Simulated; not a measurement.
Computed with an electronic-structure code, DFT PBE, scalar-relativistic, plane waves, PAW. All cells share a 420 eV cutoff and Γ-centred k meshes spaced about 0.3 Å⁻¹ or finer (0.25 for metals, 2π included). No spin polarisation.

Temperature and zero-point effects are left out.

Two relaxed structures of Mg3S2:

A.

```cif
data_structure
_symmetry_space_group_name_H-M 'P6_3/mmc'
_symmetry_Int_Tables_number 194
_cell_length_a 3.6951
_cell_length_b 3.6951
_cell_length_c 17.7358
_cell_angle_alpha 90.000
_cell_angle_beta 90.000
_cell_angle_gamma 120.000
_cell_volume 209.72
loop_
_atom_site_label
_atom_site_type_symbol
_atom_site_symmetry_multiplicity
_atom_site_Wyckoff_symbol
_atom_site_fract_x
_atom_site_fract_y
_atom_site_fract_z
_atom_site_occupancy
Mg1 Mg 4 f 0.33333 0.66667 0.83009 1
Mg2 Mg 2 a 0.00000 0.00000 0.00000 1
S1 S 4 f 0.66667 0.33333 0.91441 1
```

B.

```cif
data_structure
_symmetry_space_group_name_H-M 'I4/mmm'
_symmetry_Int_Tables_number 139
_cell_length_a 3.6218
_cell_length_b 3.6218
_cell_length_c 15.2296
_cell_angle_alpha 90.000
_cell_angle_beta 90.000
_cell_angle_gamma 90.000
_cell_volume 199.77
loop_
_atom_site_label
_atom_site_type_symbol
_atom_site_symmetry_multiplicity
_atom_site_Wyckoff_symbol
_atom_site_fract_x
_atom_site_fract_y
_atom_site_fract_z
_atom_site_occupancy
Mg1 Mg 2 a 0.00000 0.00000 0.00000 1
Mg2 Mg 4 e 0.00000 0.00000 0.34611 1
S1 S 4 e 0.00000 0.00000 0.16691 1
```

Question: Which is lower in energy, and by how much?

Answer: A is lower, by 70 meV/atom. A has space group P6_3/mmc (No. 194), 21.0 Å³/atom and a gap of 0.35 eV on its mesh; B has space group I4/mmm (No. 139), 20.0 Å³/atom and a gap of 0.43 eV. Counting S atoms around Mg (those within 1.25 times the shortest such distance or 1.15 times the sum of covalent radii, 1.27 where that leaves under three; a slash parts the counts of unlike sites), A has Mg 3/6 and B has Mg 2/5. The lower one is the more open, so pressure narrows the difference. Both come from trial cells of a structure search, whose lowest cell (P6_3mc, 20.0 Å³/atom) lies 18 meV/atom below the lower of the two.

Kohn–Sham gaps at this level usually fall short of measured ones. Small gaps are read on the mesh alone, and bands can cross between its points. With atoms moved at random, A (by 18 meV/atom) fell into a lower structure and B came back. Some candidate types were left out of the draw beforehand, so a known form may be missing.

Wall-clock times, where recorded: PBE cell relaxation (3 runs, 5 to 10 atoms), 19 s to 3.7 min each on one thread; PBE phonon run, 5.1 min on 3 threads. They ran on AMD EPYC 9R45 (Zen 5). Launch command of the longest: `dft run input.yaml --threads 3 --pin off --max-ram 7680MiB --backend cpu --events-out ev --progress --plain --runs-dir out`. The times give a sense of scale, and aren't a controlled comparison. The hosts were shared with other jobs. The program was a development build.
